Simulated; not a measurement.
A relaxed cell of HfSn₃Se₈ is given with its symmetry left out. The cell was found from a structure generator's guess, not taken from experiment.

Method: DFT PBE, scalar-relativistic, plane waves, PAW. Cutoff 420 eV, Γ-centred mesh, Gaussian smearing, no spin polarisation.

```xyz
12
Lattice="7.7133 0.0000 0.0000 -3.8567 6.6799 0.0000 0.0000 0.0000 6.9873" Properties=species:S:1:pos:R:3 pbc="T T T"
Hf    0.0000    0.0000    0.0000
Sn    1.9283    3.3400    0.0000
Sn    3.8567    0.0000    0.0000
Sn   -1.9283    3.3400    0.0000
Se    3.8567    4.4898    5.3874
Se    5.8166    1.0951    5.3874
Se    0.0000    4.4533    5.4056
Se    1.8967    1.0951    5.3874
Se    1.9599    5.5849    1.5999
Se    3.8567    2.2266    1.5817
Se   -1.9599    5.5849    1.5999
Se    0.0000    2.1901    1.5999
```

Energies over the elements count from the elements' standard structures at the same level, with no fitted energy shifts. The references include grey tin.

**Question.** What space group does it have?

**Answer.** P-3m1 (No. 164), with Hf and Sn ordered on cadmium iodide sites. Conventional cell: a = 7.713 Å, c = 6.987 Å. Around Hf lie 6 Se at 2.71 Å; Sn has 6 Se at 2.73–2.76 Å; around Se on a site of symmetry m lie 1 Hf at 2.71 Å and 2 Sn at 2.76 Å; Se on a site of symmetry 3m is surrounded by 3 Sn at 2.73 Å.

**Question.** What is its formation energy per atom?

**Answer.** −0.549 eV/atom.

**Question.** Is it a metal?

**Answer.** No, the gap on the 6×6×6 mesh is 0.27 eV.

The last run used a 6×6×6 mesh for its 12-atom cell and Gaussian smearing of 0.01 eV. Weakly bound directions are ill-defined at this level, which has no dispersion term. These runs have no spin–orbit coupling, which can matter for Hf. Kohn–Sham gaps at this level usually fall short of measured ones. The reference form of Se is held partly by dispersion forces, which this level lacks. Small gaps are read on the mesh alone, and bands can cross between its points. Symmetry constrained the relaxation, so the result can be a saddle point. Another cell of HfSn3Se8 relaxed alike, in P-3m1, lies 40 meV/atom lower, so this cell isn't the stable form at this level.

Wall times with 12 atoms in the input, where recorded: PBE single point, 11 s; PBE cell relaxation (3 runs), 92 s to 7.7 min each. They ran on one thread of Intel Xeon 6975P-C (Granite Rapids). Launch command: `dft run input.yaml --threads 1 --pin off --max-ram 2560MiB --backend cpu --events-out ev --progress --plain --runs-dir out`. Each time covers all that its run computed. The hosts were shared, and the program was a development build.
